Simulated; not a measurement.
# SrTiO₃: Quadrupolar parameters

The cell is a structure deposited in the COD, ions relaxed with PBE at fixed cell.

Space group I4/mcm (No. 140); a = 5.5110, c = 7.7960 Å.

| site | Wyckoff | site symmetry | x | y | z |
| --- | --- | --- | --- | --- | --- |
| Sr | 4b | -42m | 0.0000 | 0.5000 | 0.2500 |
| Ti | 4c | 4/m.. | 0.0000 | 0.0000 | 0.0000 |
| O5 | 4a | 422 | 0.0000 | 0.0000 | 0.2500 |
| O7 | 8h | m.2m | 0.2283 | 0.7283 | 0.0000 |

One atom of each set is listed; the run and its k-mesh use a cell of 10 atoms with edges of 5.51, 5.51, 5.51 Å.

Level of theory: DFT, PBEsol, plane waves and PAW, scalar-relativistic, 420 eV cutoff, Γ-centred 8×8×8 k-points, Fermi–Dirac smearing 0.02 eV.

C_Q = eQV_zz/h, which is 24.18 MHz for Q = 1 b and V_zz = 10²¹ V/m²; η = (V_xx − V_yy)/V_zz.

Sr-87: I = 9/2, Q = 305.0 mb; ⁴⁹Ti: I = 7/2, Q = 247.0 mb; ¹⁷O: I = 5/2, Q = -25.58 mb. Nuclear quadrupole moments: year-2017 set (Pyykkö).

| site | atoms | first shell | V_zz (10²¹ V/m²) | η | C_Q (MHz) |
| --- | --- | --- | --- | --- | --- |
| Sr | 2 | 12 O at 2.64–2.88 Å | -1.42 | 0.00 | -10.4 |
| Ti | 2 | 6 O at 1.95–1.96 Å | -0.31 | 0.00 | -1.85 |
| O5 | 2 | 2 Ti at 1.95 Å, angle 180°; also 4 Sr at 2.76 Å | 1.01 | 0.00 | -0.624 |
| O7 | 4 | 2 Ti at 1.96 Å, angle 170°; also 4 Sr at 2.64–2.88 Å | 1.25 | 0.04 | -0.770 |

An axis of threefold or higher order runs through Sr, Ti and O5, so V_zz lies along it and η is zero. At O7 V_zz points along the line of its two bonds (within 1°).

Without spin–orbit coupling (the program notes it for Sr) the gradients can shift by some per cent, and by up to a factor of two, as the program warns.

Hardware: 4 threads of AMD EPYC 9R45 (Zen 5) (x86_64; 16 cores open to the job, memory cap 8.0 GiB, no GPU), a shared host with a load of 0.4 a core. Wall time 2.9 s, CPU time 9.9 s, peak memory 0.74 GiB.
